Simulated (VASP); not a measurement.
YS:

```
Y S
1.0
     0.00000    2.74365    2.74365
     2.74365    0.00000    2.74365
     2.74365    2.74365    0.00000
Y S
1 1
Direct
  0.00000 0.00000 0.00000
  0.50000 0.50000 0.50000
```

The cell was built by a generator and needn't be a form met in nature.

```yaml
Program: VASP 6.6.1
Task: relaxation of cell and atoms
Functional: LDA
Potentials_or_basis: VASP PAW LDA potentials, release 64 (Y_sv, S)
Cutoff: 600 eV
k_mesh: 12 × 12 × 12
Occupations: methfessel-paxton, width 0.1 eV
Spin: no spin polarisation
```

At the start: pressure -3.9 GPa; volume 20.65 Å³/atom.

Question: Where does the relaxation end?

Answer: Over 3 steps the energy falls by 9.8 meV/atom and the volume is 19.88 Å³/atom (-3.8 %); space group Fm-3m (No. 225, to 0.05 Å).

The path:
```tsv
step	energy change (eV)	largest force (eV/Å)	pressure (GPa)	volume (Å³)
1	0.0000	0.0000	-3.91	41.31
2	-0.0020	0.0000	4.22	38.36
3	-0.0197	0.0000	-0.03	39.76
```

Final structure:
```cif
data_structure
_symmetry_space_group_name_H-M 'P 1'
_symmetry_Int_Tables_number 1
_cell_length_a 3.8309
_cell_length_b 3.8309
_cell_length_c 3.8309
_cell_angle_alpha 60.000
_cell_angle_beta 60.000
_cell_angle_gamma 60.000
_cell_volume 39.76
loop_
_atom_site_label
_atom_site_type_symbol
_atom_site_fract_x
_atom_site_fract_y
_atom_site_fract_z
_atom_site_occupancy
Y1 Y 0.00000 0.00000 0.00000 1
S1 S 0.50000 0.50000 0.50000 1
```

Run time: the LDA cell relaxation behind this (2 atoms in its input) needed 94 s on one MPI rank of Intel Xeon Platinum 8375C (Ice Lake). The command was `mpirun -np 1 vasp_std > vasp.out`. The host was shared with other jobs, which can slow a run.
